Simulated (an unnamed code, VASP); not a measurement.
**One calculation of RbCl, two programs**

The input INCAR:

```
SYSTEM = RbCl
PREC = Accurate
ENCUT = 520
EDIFF = 1E-7
ISMEAR = -1
SIGMA = 0.02
LREAL = .FALSE.
LASPH = .TRUE.
NELM = 80
ALGO = Fast
ISIF = 2
LWAVE = .FALSE.
LCHARG = .FALSE.
GGA = PE
NBANDS = 15
```

File KPOINTS:

```
regular mesh
0
G
  6 6 6
  0 0 0
```

Contents of POSCAR:

```
RbCl
1.0
    0.0000000000      3.4145740603      3.3058128186
    3.4145740603      0.0000000000      3.3058128186
    3.4145740603      3.4145740603      0.0000000000
Rb Cl
1 1
Direct
    0.0000000000      0.0000000000      0.0000000000
    0.5000000000      0.5000000000      0.5000000000
```

Input for the unnamed code:

```yaml
crystal:
  lattice:
    - [0.0, 3.4145740603, 3.3058128186]
    - [3.4145740603, 0.0, 3.3058128186]
    - [3.4145740603, 3.4145740603, 0.0]
  atoms:
    - { symbol: Rb, position: [0.0, 0.0, 0.0] }
    - { symbol: Cl, position: [0.5, 0.5, 0.5] }
kpoints:
  mp_grid: { grid: [6, 6, 6] }
  band_path:
    path:
      - [0.0, 0.0, 0.0]
      - [0.5, 0.0, 0.5]
      - [0.625, 0.25, 0.625]
      - [0.375, 0.375, 0.75]
      - [0.5, 0.5, 0.5]
      - [0.5, 0.25, 0.75]
    npoints: 1
hamiltonian:
  xc: pbe
scf:
  occupations: { method: fermi_dirac, width: 0.02 }
  n_extra_bands: 4
output:
  forces: true
  stress: true
  eigenvalues: true
```

Change from the starting cell: biaxial_xy strain +3.3%.

Alike in both runs: task single point; functional PBE; k mesh 6 × 6 × 6; occupations fermi-dirac, width 0.02 eV; no spin polarisation.

```csv
,VASP,unnamed code
version,VASP 6.6.1,unnamed code
potentials or method,"VASP PAW PBE potentials, release 64 (Rb_sv, Cl)","plane waves, PAW"
plane-wave cutoff (eV),520,420
valence electrons in the cell,16,16
```

```csv
,VASP,unnamed code,unnamed code less VASP
gap on the k mesh at the Fermi level (eV),4.73,4.74,+0.002
pressure (GPa),-0.3,-0.3,0.00
largest component of the traceless stress (GPa),0.53,0.53,-0.007
```

The functional is the same, so the differences come from potentials, cutoffs and numerics.
